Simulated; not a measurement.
**Ga₃BSb₂: competing structures**

Level of theory: DFT PBE, scalar-relativistic, plane waves, PAW. All cells share a 420 eV cutoff and Γ-centred k meshes spaced at most about 0.3 Å⁻¹ (about 0.25 or finer for metals, 2π included). No spin polarisation.

The zero of energy is the elements' standard structures at the same level; no fitted shifts are applied.

All energies are static (0 K, no zero-point motion). Larger cells and other orderings weren't all tried, so the list isn't exhaustive. For metals, differences of a few meV/atom aren't resolved. These runs have no spin–orbit coupling, which can matter for Sb.

Invented guesses were relaxed alike, and ends that match in structure were merged. ΔE counts from the first row. Coordination counts Sb atoms around B and Ga (those within 1.25 times the shortest such distance or 1.15 times the sum of covalent radii; a plus sign parts nearer from farther groups; the shortest distance is added where it is long for a bond; a slash parts the counts of unlike sites). The ends were matched against large subsets of the Crystallography Open Database and the Materials Project, so a missing match doesn't prove that a structure is unreported.

| # | reached from | type and space group | atoms | Å³/atom | coordination | ΔE (meV/atom) | gap on mesh (eV) | in databases |
| --- | --- | --- | --- | --- | --- | --- | --- | --- |
| 1 | Y2Ga3Ni type (P3m1) | P3m1 (No. 156) | 6 | 21.9 | Ga 3/3+3/3+3 from 3.6 Å, B 3 | 0 | 0.00 | no match |
| 2 | a cell proposed by chemical analogy | P3m1 (No. 156) | 6 | 21.9 | Ga 3/3 from 3.2 Å, B 3 | 9 | 0.00 | no match |
| 3 | Nd2Al3Ga type (Pmm2) | Pmm2 (No. 25) | 6 | 21.6 | Ga 4/6/6 from 3.1 Å, B 2 | 27 | 0.00 | no match |
| 4 | InSn2Te3 type (P-3m1) | P-3m1 (No. 164) | 6 | 19.9 | Ga 3 from 3.2 Å/6, B 6 from 4.0 Å | 56 | 0.00 | no match |
| 5 | MnHg2Te3 type (P3m1) | P3m1 (No. 156) | 6 | 23.7 | Ga 1/3/4, B 6 from 4.0 Å | 75 | 0.00 | no match |
| 6 | Ti3NbAl2 type (P-3m1) | P-3m1 (No. 164) | 6 | 20.1 | Ga 3/6 from 4.6 Å, B 6 | 99 | 0.00 | no match |
| 7 | Li3Tl2Cd type (P4/mmm) | P4/mmm (No. 123) | 6 | 20.3 | Ga 4 from 3.4 Å/8 from 3.4 Å, B 2 from 4.0 Å | 258 | 0.00 | no match |
| 8 | Li3MnAs2 type (P-4m2) | P-4m2 (No. 115) | 6 | 23.2 | Ga 4/4 from 3.3 Å, B 4 from 2.6 Å | 267 | 0.00 | no match |
| 9 | Sc2AlCo3 type (R-3m) | R-3m (No. 166) | 6 | 20.4 | Ga 2+4, B 6+2 from 3.6 Å | 341 | 0.00 | no match |
| 10 | LuB2Os3 type (P6/mmm) | P6/mmm (No. 191) | 6 | 23.3 | Ga 4 from 3.2 Å, B 6 from 3.1 Å | 575 | 0.00 | no match |

The lowest: Space group P3m1 (No. 156), trigonal, a = 3.752 Å, c = 10.774 Å. Ga on its first site is surrounded by 3 Sb at 2.94 Å and 3 Sb at 3.30 Å; Ga on its second site is surrounded by 3 Ga at 2.73 Å and 3 Sb at 2.83 Å; around Ga on its third site lie 1 B at 2.09 Å and 3 Ga at 2.73 Å; B has 1 Ga at 2.09 Å and 3 Sb at 2.29 Å; around Sb on its first site lie 3 B at 2.29 Å and 3 Ga at 3.30 Å; 1 more site not described. Its energy over the elements is +0.25 eV/atom. It can't be a ground state, since the elements alone are lower. An observed structure of this formula, if there is one, may be missing.

```
Ga B Sb
1.0
     3.75235    0.00000    0.00000
    -1.87617    3.24963    0.00000
     0.00000    0.00000   10.77357
Ga B Sb
3 1 2
Direct
  0.66667 0.33333 0.08070
  0.66667 0.33333 0.43433
  0.00000 0.00000 0.58797
  0.00000 0.00000 0.78160
  0.33333 0.66667 0.85022
  0.33333 0.66667 0.26518
```

The second: Space group P3m1 (No. 156), trigonal, a = 3.765 Å, c = 10.699 Å. Ga on its first site has 3 Ga at 2.82 Å and 3 Sb at 2.92 Å; Ga on its second site is surrounded by 3 Ga at 2.82 Å and 3 Sb at 3.19 Å; B is surrounded by 1 Ga at 2.09 Å and 3 Sb at 2.31 Å; Sb on its first site has 3 B at 2.31 Å and 3 Ga at 3.19 Å; 2 more sites not described. The shortest distance is 2.09 Å (Ga–B) in the first and 2.09 Å (Ga–B) in the second. Cells relaxed within their symmetry can be saddle points.

```yaml
crystal:
  lattice:
    - [3.76475, 0.00000, 0.00000]
    - [-1.88237, 3.26037, 0.00000]
    - [0.00000, 0.00000, 10.69927]
  atoms:
    - { symbol: Ga, position: [0.00000, 0.00000, 0.66364] }
    - { symbol: Ga, position: [0.66667, 0.33333, 0.83189] }
    - { symbol: Ga, position: [0.00000, 0.00000, 0.31902] }
    - { symbol: B, position: [0.00000, 0.00000, 0.12358] }
    - { symbol: Sb, position: [0.33333, 0.66667, 0.05017] }
    - { symbol: Sb, position: [0.33333, 0.66667, 0.48169] }
```

Some candidate types were left out of the draw beforehand, so a known form may be missing.
